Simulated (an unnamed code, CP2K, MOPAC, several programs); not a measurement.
Energy against volume for InGaBi₂ as one 4-atom ordering (P-4m2) on the zincblende lattice, at fixed shape and fractional coordinates, computed by several methods (PBE and r2SCAN, where shown, with plane waves in the unnamed code); the cell shown is that of r2SCAN. With free coordinates or axes held, a curve is too stiff, and on another method's shape its minimum isn't the method's own volume. Space group P-4m2 (No. 115), tetragonal; conventional cell a = 4.644 Å, c = 6.546 Å, 35.29 Å³ an atom. Ga has 4 Bi at 2.78 Å; Bi has 2 Ga at 2.78 Å and 2 In at 2.90 Å; In has 4 Bi at 2.90 Å. Values at 0 K without nuclear motion; spin polarisation is off, and the phase may be a hypothetical one. Energies count from each curve's lowest point; fits are third-order Birch-Murnaghan.

```yaml
crystal:
  lattice:
    - [4.64355, 0.00000, 0.00000]
    - [0.00000, 4.64355, 0.00000]
    - [0.00000, 0.00000, 6.54642]
  atoms:
    - { symbol: Ga, position: [0.00000, 0.00000, 0.00000] }
    - { symbol: Bi, position: [0.00000, 0.50000, 0.23370] }
    - { symbol: In, position: [0.50000, 0.50000, 0.50000] }
    - { symbol: Bi, position: [0.50000, 0.00000, 0.76630] }
```

PM7 (MOPAC), on the shape of the cell shown, as a cluster of 32 atoms at the zone centre:
```tsv
V (Å³/atom)	E (meV/atom)
31.055	252.64
33.172	89.55
35.289	12.67
37.407	0.00
39.524	22.98
```
The points scatter about a smooth fit, so no fit is quoted.

light PBE (260 eV, its own mesh), on the shape of the cell shown:
```csv
V (Å³/atom),E (meV/atom)
32.466,147.49
33.878,147.40
35.289,67.18
36.701,21.15
38.113,3.42
39.524,0.00
```
The lowest point is an end point, so the minimum isn't bracketed.

Question: PBE/DZVP (CP2K), on the shape of the cell shown, gives
```
V (Å³/atom)  E (meV/atom)
     31.055        142.81
     33.172         53.99
     35.289         10.49
     37.407          0.00
     39.524         15.77
```
What equilibrium volume and bulk modulus follow?

Answer: V₀ = 37.09 Å³ an atom and B₀ = 35 GPa.

r2SCAN, on the shape of its own relaxed cell:

| V (Å³/atom) | E (meV/atom) |
| --- | --- |
| 33.172 | 19.53 |
| 34.231 | 5.11 |
| 35.289 | 0.00 |
| 36.348 | 2.73 |
| 37.407 | 12.07 |

V₀ = 35.42 Å³ an atom and B₀ = 39 GPa.

PBE/SZV (CP2K), on the shape of the cell shown:
```
V (Å³/atom)  E (meV/atom)
     31.055        172.42
     33.172         68.90
     35.289         16.09
     37.407          0.00
     39.524         12.79
```
V₀ = 37.42 Å³ an atom and B₀ = 37 GPa.

Wall times, where recorded: PBE single point in the unnamed code (6 runs, 4 atoms), 0.73 to 1.2 s each on 2 threads; r2SCAN single point in the unnamed code (5 runs, 4 atoms), 9.6 to 11 s each on 2 threads. They ran on Arm Neoverse V1. The hosts were shared with other jobs. The unnamed code was a development build.
